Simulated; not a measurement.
All numbers below come from DFT PBE, scalar-relativistic, plane waves, PAW. All cells share a 420 eV cutoff and Γ-centred k meshes spaced at most about 0.3 Å⁻¹ (about 0.25 or finer for metals, 2π included). No spin polarisation in the final relaxations.

Temperature and zero-point effects are left out.

Two forms of Sn2Sb2Te were relaxed alike.

A.

```cif
data_structure
_symmetry_space_group_name_H-M 'P6/mmm'
_symmetry_Int_Tables_number 191
_cell_length_a 5.2409
_cell_length_b 5.2409
_cell_length_c 8.9148
_cell_angle_alpha 90.000
_cell_angle_beta 90.000
_cell_angle_gamma 120.000
_cell_volume 212.06
loop_
_atom_site_label
_atom_site_type_symbol
_atom_site_symmetry_multiplicity
_atom_site_Wyckoff_symbol
_atom_site_fract_x
_atom_site_fract_y
_atom_site_fract_z
_atom_site_occupancy
Sn1 Sn 2 e 0.00000 0.00000 0.68686 1
Sb1 Sb 2 d 0.33333 0.66667 0.50000 1
Te1 Te 1 a 0.00000 0.00000 0.00000 1
```

B.

```cif
data_structure
_symmetry_space_group_name_H-M 'P-3m1'
_symmetry_Int_Tables_number 164
_cell_length_a 4.3369
_cell_length_b 4.3369
_cell_length_c 9.4687
_cell_angle_alpha 90.000
_cell_angle_beta 90.000
_cell_angle_gamma 120.000
_cell_volume 154.23
loop_
_atom_site_label
_atom_site_type_symbol
_atom_site_symmetry_multiplicity
_atom_site_Wyckoff_symbol
_atom_site_fract_x
_atom_site_fract_y
_atom_site_fract_z
_atom_site_occupancy
Sn1 Sn 2 d 0.33333 0.66667 0.60585 1
Sb1 Sb 2 d 0.33333 0.66667 0.20991 1
Te1 Te 1 a 0.00000 0.00000 0.00000 1
```

Question: Which would you expect to be lower, and how large is the difference?

Answer: B is lower, by 249 meV/atom. A has space group P6/mmm (No. 191), 42.4 Å³/atom and no gap on its mesh; B has space group P-3m1 (No. 164), 30.8 Å³/atom and no gap. Counting Sb or Te atoms around Sn (for each partner element, those within 1.25 times its shortest distance or 1.15 times the sum of covalent radii, where it is the nearest in units of that sum or under 1.3; a plus sign parts groups by distance over the sum of covalent radii), A has Sn 1+6 and B has Sn 3+1. A holds Sb–Sb nets (shortest 3.03 Å); in B the shortest Sb–Sb distance is 4.34 Å. The denser one is the lower, and pressure would at first widen the difference. Even the lower one lies +0.06 eV/atom against the reference forms of the elements (uncorrected), so neither is stable at this level. Both come from invented guesses. A third cell relaxed alike, in Fmm2, lies 25 meV/atom below the lower of the two.

These runs have no spin–orbit coupling, which can matter for Sb and Te. Cells relaxed within their symmetry can be saddle points.

Timing: 3 of the runs behind this (PBE cell relaxation; inputs of 5 atoms) took 4.5 to 27 min of wall time each, on one thread of Intel Xeon at 2.5 GHz (Skylake/Cascade Lake). Launch command: `dft run input.yaml --threads 1 --pin off --max-ram 2560MiB --backend cpu --events-out ev --progress --plain --runs-dir out`. The hosts were shared, so the times are rough. The program was a development build.
